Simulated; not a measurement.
Computed with an electronic-structure code, DFT PBE, scalar-relativistic, plane waves, PAW. All cells share a 420 eV cutoff and Γ-centred k meshes spaced at most about 0.3 Å⁻¹ (about 0.25 or finer for metals, 2π included). No spin polarisation.

Temperature and zero-point effects are left out.

Compare these two cells of BiSb3O, each relaxed at this level.

A.

```yaml
crystal:
  lattice:
    - [4.92098, 0.00000, 0.00000]
    - [0.00000, 4.92098, 0.00000]
    - [0.00000, 0.00000, 4.92098]
  atoms:
    - { symbol: Sb, position: [0.50000, 0.50000, 0.00000] }
    - { symbol: Sb, position: [0.00000, 0.50000, 0.50000] }
    - { symbol: Sb, position: [0.50000, 0.00000, 0.50000] }
    - { symbol: Bi, position: [0.00000, 0.00000, 0.00000] }
    - { symbol: O, position: [0.50000, 0.50000, 0.50000] }
```

B.

```yaml
crystal:
  lattice:
    - [3.47689, 2.00738, 3.02839]
    - [-3.47689, 2.00738, 3.02839]
    - [0.00000, -4.01476, 3.02839]
  atoms:
    - { symbol: Sb, position: [0.54521, 0.08567, 0.54521] }
    - { symbol: Sb, position: [0.54521, 0.54521, 0.08567] }
    - { symbol: Sb, position: [0.08567, 0.54521, 0.54521] }
    - { symbol: Bi, position: [0.98186, 0.98186, 0.98186] }
    - { symbol: O, position: [0.54066, 0.54066, 0.54066] }
```

Question: Which would you expect to be lower, and how large is the difference?

Answer: B is lower, by 16 meV/atom. A has the antiperovskite type, space group Pm-3m (No. 221), 23.8 Å³/atom and no gap on its mesh; B has space group R3m (No. 160), 25.4 Å³/atom and no gap. Counting Bi or Sb atoms around O (for each partner element, those within 1.25 times its shortest distance or 1.15 times the sum of covalent radii, where it is the nearest in units of that sum or under 1.3; a plus sign parts groups by distance over the sum of covalent radii; the shortest distance is added where it exceeds 1.18 times the sum of covalent radii), A has O 6 from 2.5 Å and B has O 3+3. The lower one is the more open, so pressure narrows the difference. In A, around Sb lie 2 O at 2.46 Å, 4 Bi at 3.48 Å and 8 Sb at 3.48 Å; around Bi lie 12 Sb at 3.48 Å; O is surrounded by 6 Sb at 2.46 Å. In B, Sb has 1 O at 2.29 Å, 1 O at 2.74 Å, 1 Bi at 3.18 Å, 2 Sb at 3.20 Å and 2 Bi at 3.55 Å; Bi is surrounded by 3 Sb at 3.18 Å and 6 Sb at 3.55 Å; O is surrounded by 3 Sb at 2.29 Å and 3 Sb at 2.74 Å. Both come from invented guesses. The lowest form computed isn't among them: it has space group I-4m2 (No. 119), 28.4 Å³/atom and lies 96 meV/atom below the best shown.

For metals, differences of a few meV/atom aren't resolved. Spin–orbit coupling, which can matter for Bi and Sb, is left out. Cells relaxed within their symmetry can be saddle points. Some candidate types were left out of the draw beforehand, so a known form may be missing.
